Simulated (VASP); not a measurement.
Here is a VASP 6.6.1 calculation.

INCAR

```
SYSTEM = CdO
ALGO = Fast
EDIFF = 1E-7
EDIFFG = -0.002
ENCUT = 520
GGA = PE
IBRION = 2
ISIF = 3
ISMEAR = 0
LASPH = .TRUE.
LCHARG = .FALSE.
LREAL = .FALSE.
LWAVE = .FALSE.
NELM = 80
NSW = 80
PREC = Accurate
PSTRESS = 1125.0
SIGMA = 1.0
```

File KPOINTS:

```
k-points
0
G
  14 14 14
  0 0 0
```

File POSCAR:

```
CdO                                     
1.0
    2.6738067429      0.0000000000      0.0000000000
    0.0000000000      2.6738067429      0.0000000000
    0.0000000000      0.0000000000      2.6738067429
  Cd              O             
     1     1
Direct
     0.0000000000000000    0.0000000000000000    0.0000000000000000
     0.5000000000000000    0.5000000000000000    0.5000000000000000
```

Potentials or basis: VASP PAW PBE potentials, release 64 (Cd, O).

Launch:

```bash
$ cat potpaw_PBE.64/Cd/POTCAR potpaw_PBE.64/O/POTCAR > POTCAR
$ mpirun -np 1 vasp_std > vasp.out
```

Question: Estimate the relaxed volume.

Answer: 8.88 Å³/atom.

Question: Predict the relaxed cell.

Answer: a = 2.609 Å, b = 2.609 Å, c = 2.609 Å, α = 90.00°, β = 90.00°, γ = 90.00°.

The path:
| step | energy change (eV) | largest force (eV/Å) | pressure (GPa) | volume (Å³) |
| --- | --- | --- | --- | --- |
| 1 | 0.0000 | 0.0000 | 75.02 | 19.12 |
| 2 | 6.4933 | 0.0000 | 378.23 | 13.57 |
| 3 | 0.6868 | 0.0000 | 107.85 | 17.90 |
| 4 | 0.7598 | 0.0000 | 111.33 | 17.79 |
| 5 | 0.7843 | 0.0000 | 112.48 | 17.76 |

Caveat: the cell is relaxed towards a set pressure, so the enthalpy falls and the energy may rise.

The PBE cell relaxation behind this (2 atoms in its input) took 37 s (wall time) on one MPI rank of Intel Xeon 6975P-C (Granite Rapids). The host was shared, so the time is rough.
